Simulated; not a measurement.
Method: DFT PBE, scalar-relativistic, plane waves, PAW. All cells share a 420 eV cutoff and Γ-centred k meshes spaced about 0.3 Å⁻¹ or finer (0.25 for metals, 2π included). No spin polarisation.

All energies are static (0 K, no zero-point motion).

Two relaxed structures of Si₄Ru:

A.

```xyz
5
Lattice="-1.9165 1.9165 5.3463 1.9165 -1.9165 5.3463 1.9165 1.9165 -5.3463" Properties=species:S:1:pos:R:3 pbc="T T T"
Si    0.0000    1.9165    3.8540
Si    0.0000    1.9165    1.4923
Si    1.9165    0.0000    1.4923
Si    1.9165    0.0000    3.8540
Ru    0.0000    0.0000    0.0000
```

B.

```xyz
5
Lattice="3.9056 0.0000 0.0000 0.0000 3.9056 0.0000 0.0000 0.0000 5.2206" Properties=species:S:1:pos:R:3 pbc="T T T"
Si    1.9528    0.0000    3.7766
Si    0.0000    1.9528    1.4440
Si    1.9528    0.0000    1.4440
Si    0.0000    1.9528    3.7766
Ru    0.0000    0.0000    0.0000
```

Problem. Which form is favoured at zero pressure, and by what margin per atom?

Solution. A is lower, by 27 meV/atom. A has space group I4/mmm (No. 139), 15.7 Å³/atom and no gap on its mesh; B has space group P4/mmm (No. 123), 15.9 Å³/atom and no gap. A and B both hold Si–Si pairs. In A, Si is surrounded by 1 Si at 2.36 Å, 2 Ru at 2.43 Å, 4 Si at 2.71 Å and 1 Si at 2.98 Å; around Ru lie 8 Si at 2.43 Å. In B, Si is surrounded by 1 Si at 2.33 Å, 2 Ru at 2.43 Å and 5 Si at 2.76–2.89 Å; Ru is surrounded by 8 Si at 2.43 Å. Both come from trial cells of a structure search, whose lowest cell (P4/mmm, 15.6 Å³/atom) lies 67 meV/atom below the lower of the two.

For metals, differences of a few meV/atom aren't resolved. Trial moments fell under 0.15 μB along the way in I4/mmm and P4/mmm; another start might hold them. Cells relaxed within their symmetry can be saddle points. Some types were kept out of the candidates beforehand, so the set may lack a known form.

A is favoured over B by 27 meV/atom, but neither is the ground state at this composition, since the search found a cell 67 meV/atom below A. The two forms share nearly the same local bonding: Ru sits between square Si nets with eight Si at 2.43 Å, and Si–Si pairs of about single-bond length link the slabs. What differs is the stacking. Ru atoms in successive layers are staggered in A but lie directly above one another in B.

The preference therefore probably comes from how the slabs fit together rather than from stronger Ru–Si bonds. Staggering goes with a tighter Si net, 2.71 Å against 2.76 Å, while the pair bond is slightly longer, which suggests that bonding is shifted from the pairs into the nets. These net contacts are too long for ordinary single bonds and point to delocalised, multicentre bonding, in keeping with the absence of a gap. The comparison doesn't show whether either form would survive decomposition into the known ruthenium sesquisilicide and elemental silicon.

Wall-clock times with 5 atoms in the input, where recorded: PBE single point (2 runs), 13 to 32 s each; PBE cell relaxation (3 runs), 44 to 84 s each. They ran on one thread of Intel Xeon at 2.5 GHz (Skylake/Cascade Lake). Launch command: `dft run input.yaml --threads 1 --pin off --max-ram 2560MiB --backend cpu --events-out ev --progress --plain --runs-dir out`. This isn't a like-for-like benchmark. The hosts were shared, so the times are rough. The program was a development build.
